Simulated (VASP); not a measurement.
Wanted: the native input for a VASP 6.6.1 run.

```yaml
Task: electrostatic potential
Functional: PBE
Potentials_or_basis: VASP PAW PBE potentials, release 64 (Al, As)
Cutoff: 520 eV
k_mesh: 8 × 6 × 8
Occupations: gaussian, width 0.02 eV
Spin: no spin polarisation
Further_INCAR_settings: ALGO = Fast; EDIFF = 1e-06
```

The structure of AlAs lies in POSCAR:

```
AlAs                                    
1.0
    4.0133978000      0.0000000000      0.0000000000
    0.0000000000      5.6758016000      0.0000000000
    0.0000000000      0.0000000000      4.1518782203
  Al              As            
     2     2
Direct
     0.0000000000000000    0.0000000000000000    1.0000000000000000
     0.5000000000000000    0.5000000000000000    0.5000000000000000
     1.0000000000000000    0.2500000000000000    0.5000000000000000
     0.5000000000000000    0.7500000000000000    0.0000000000000000
```

The cell was built by a generator and isn't the measured one.

The input as run:

INCAR

```
SYSTEM = AlAs
  ALGO = Fast
  EDIFF = 1E-6
  ENCUT = 520
  GGA = PE
  ISIF = 2
  ISMEAR = 0
  KPAR = 4
  LASPH = .True.
  LCHARG = .True.
  LREAL = .False.
  LVHAR = .True.
  LWAVE = .False.
  NELM = 60
  PREC = Accurate
  SIGMA = 0.02
```

KPOINTS

```
k-points
0
Gamma
  8 6 8
  0 0 0
```

Potentials or basis: VASP PAW PBE potentials, release 64 (Al, As).

The run is started by

```bash
$ cat potpaw_PBE.64/Al/POTCAR potpaw_PBE.64/As/POTCAR > POTCAR
$ mpirun -np 4 vasp_std > vasp.out
```

It gave:

* Pressure: -0.2 GPa
* Largest force: 0.237 eV/Å
* Band gap on the k mesh: 1.37 eV

It took 18 s on 4 MPI ranks on Intel(R) Xeon(R) 6975P-C (Granite Rapids) (shared host), peak memory 0.26 GiB a rank.
